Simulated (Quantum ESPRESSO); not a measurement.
Here is a Quantum ESPRESSO 7.5 calculation.

pw.in

```
&CONTROL
  calculation = 'scf'
  prefix = 'pwscf'
  outdir = './tmp'
  pseudo_dir = './pseudo'
  tprnfor = .true.
  tstress = .true.
  disk_io = 'low'
/
&SYSTEM
  ibrav = 0
  nat = 4
  ntyp = 2
  ecutwfc = 36
  ecutrho = 216
  nbnd = 16
  input_dft = 'rpbe'
  occupations = 'smearing'
  smearing = 'fd'
  degauss = 0.01469973
  vdw_corr = 'grimme-d3'
  dftd3_version = 3
/
&ELECTRONS
  conv_thr = 8d-10
  electron_maxstep = 120
  mixing_beta = 0.9
  diagonalization = 'paro'
  startingwfc = 'atomic'
/
ATOMIC_SPECIES
Li     6.9400 Li.LDA_PW-JTH.UPF
Mg    24.3050 Mg.LDA_PW-JTH.UPF
CELL_PARAMETERS angstrom
   4.8987744800    0.0000000000    0.0000000000
   0.0000000000    4.8987744800    0.0000000000
   0.0000000000    0.0000000000    3.8427712900
ATOMIC_POSITIONS crystal
Li     0.0000000000    0.5000000000    0.0000000000
Li     0.5000000000    0.0000000000    0.0000000000
Li     0.0000000000    0.0000000000    0.5000000000
Mg     0.5000000000    0.5000000000    0.0000000000
K_POINTS automatic
6 6 7 0 0 0
```

pp_density.in

```
&INPUTPP
  prefix = 'pwscf'
  outdir = './tmp'
  filplot = 'density.dat'
  plot_num = 0
/
&PLOT
  nfile = 1
  filepp(1) = 'density.dat'
  iflag = 3
  output_format = 6
  fileout = 'density.cube'
/
```

File pp_potential.in:

```
&INPUTPP
  prefix = 'pwscf'
  outdir = './tmp'
  filplot = 'potential.dat'
  plot_num = 11
/
&PLOT
  nfile = 1
  filepp(1) = 'potential.dat'
  iflag = 3
  output_format = 6
  fileout = 'potential.cube'
/
```

The input pp_potential_ks.in:

```
&INPUTPP
  prefix = 'pwscf'
  outdir = './tmp'
  filplot = 'potential_ks.dat'
  plot_num = 1
/
&PLOT
  nfile = 1
  filepp(1) = 'potential_ks.dat'
  iflag = 3
  output_format = 6
  fileout = 'potential_ks.cube'
/
```

Potentials or basis: JTH 2.0 LDA.

Run with:

```console
$ OMP_NUM_THREADS=1 pw.x -in pw.in > pw.out
$ OMP_NUM_THREADS=1 pp.x -in pp_density.in > pp_density.out
$ OMP_NUM_THREADS=1 pp.x -in pp_potential.in > pp_potential.out
$ OMP_NUM_THREADS=1 pp.x -in pp_potential_ks.in > pp_potential_ks.out
```

Predict the pressure.

1.3 GPa.

Estimate the band gap on the k mesh.

none (metal or under the smearing width).

Stress tensor (GPa, compression positive):
```
 5.47  0.00  0.00
 0.00  5.47  0.00
 0.00  0.00 -6.99
```

Caveat: the potentials were made for another functional, which shifts forces and pressure; the cutoff is low for these files, which shifts pressure and relaxed volume; pairwise dispersion overbinds metals, which lowers pressure and volume.

Timing: the Quantum ESPRESSO run behind this (4 atoms in its input) needed 18 s (wall time) on one thread of Intel Xeon Platinum 8488C (Sapphire Rapids). The host was shared with other jobs, which can slow a run.
